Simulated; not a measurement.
This guess for WCl2 is about to be relaxed.

```
W Cl
1.0
     3.85000    0.00000    0.00000
     0.00000   10.80000    0.00000
     0.00000    0.00000    3.42000
W Cl
2 4
Direct
  0.50000 0.50000 0.50000
  0.00000 0.00000 0.00000
  0.27000 0.62200 0.00000
  0.73000 0.37800 0.00000
  0.23000 0.12200 0.50000
  0.77000 0.87800 0.50000
```

The calculation used an electronic-structure code, DFT PBE, scalar-relativistic, plane waves, PAW. Cutoff 420 eV, Gaussian smearing, Γ-centred meshes. Cell and atoms relax first on a coarse mesh, the cell is then made exact in the group found at 0.06 to 0.08 Å, and last on a converged mesh; the steps can't lower the symmetry of their start. No spin polarisation.

A guess keeps its type if space group and coordination stay and the shape of the cell changes little (axis ratios within about 15 %, angles within 6°); the volume may change.

Task: Does this structure survive the relaxation?

Result: It doesn't keep its type. The symmetry goes from Pnnm (No. 58) to Immm (No. 71), and the primitive cell from 6 to 3 atoms. The volume per atom shrinks by 1.5 %, from 23.7 to 23.3 Å³. The shortest distance goes from 2.33 Å (W–Cl) to 2.41 Å (W–Cl). Counting neighbours within 15 % of an atom's shortest distance, the start has Cl 2, W 4 and the end Cl 2, W 4. In detail, at the end W has 4 Cl at 2.41 Å and 4 W at 2.94–3.03 Å; Cl has 2 W at 2.41 Å and 4 Cl at 2.94–3.03 Å.

```cif
data_structure
_symmetry_space_group_name_H-M 'Immm'
_symmetry_Int_Tables_number 71
_cell_length_a 2.9411
_cell_length_b 3.0270
_cell_length_c 15.7317
_cell_angle_alpha 90.000
_cell_angle_beta 90.000
_cell_angle_gamma 90.000
_cell_volume 140.06
loop_
_atom_site_label
_atom_site_type_symbol
_atom_site_symmetry_multiplicity
_atom_site_Wyckoff_symbol
_atom_site_fract_x
_atom_site_fract_y
_atom_site_fract_z
_atom_site_occupancy
W1 W 2 a 0.00000 0.00000 0.00000 1
Cl1 Cl 4 j 0.50000 0.00000 0.61914 1
```

Formation energies are uncorrected and refer to the elements' standard structures at the same level (Cl₂ as a molecule).

Task: At what energy does it end?

Result: −0.20 eV/atom.

The last run used a 16×16×16 mesh for its 3-atom cell and Gaussian smearing of 0.10 eV. Weakly bound directions are ill-defined at this level, which has no dispersion term. These runs have no spin–orbit coupling, which can matter for W. Symmetry constrained the relaxation, so the result can be a saddle point. Another cell of the same search, in P-1, lies 138 meV/atom lower, so this cell isn't the stable form at this level.

Wall times, where recorded: PBE single point (3 atoms), 40 s on one thread; PBE cell relaxation (3 runs, 3 to 12 atoms), 3.6 to 15 min each on 1 to 4 threads. They ran on AMD EPYC (Zen 3). Launch command of the longest: `dft run input.yaml --threads 1 --pin off --max-ram 2560MiB --backend cpu --events-out ev --progress --plain --runs-dir out`. This isn't a like-for-like benchmark. The hosts were shared, so the times are rough. The program was a development build.
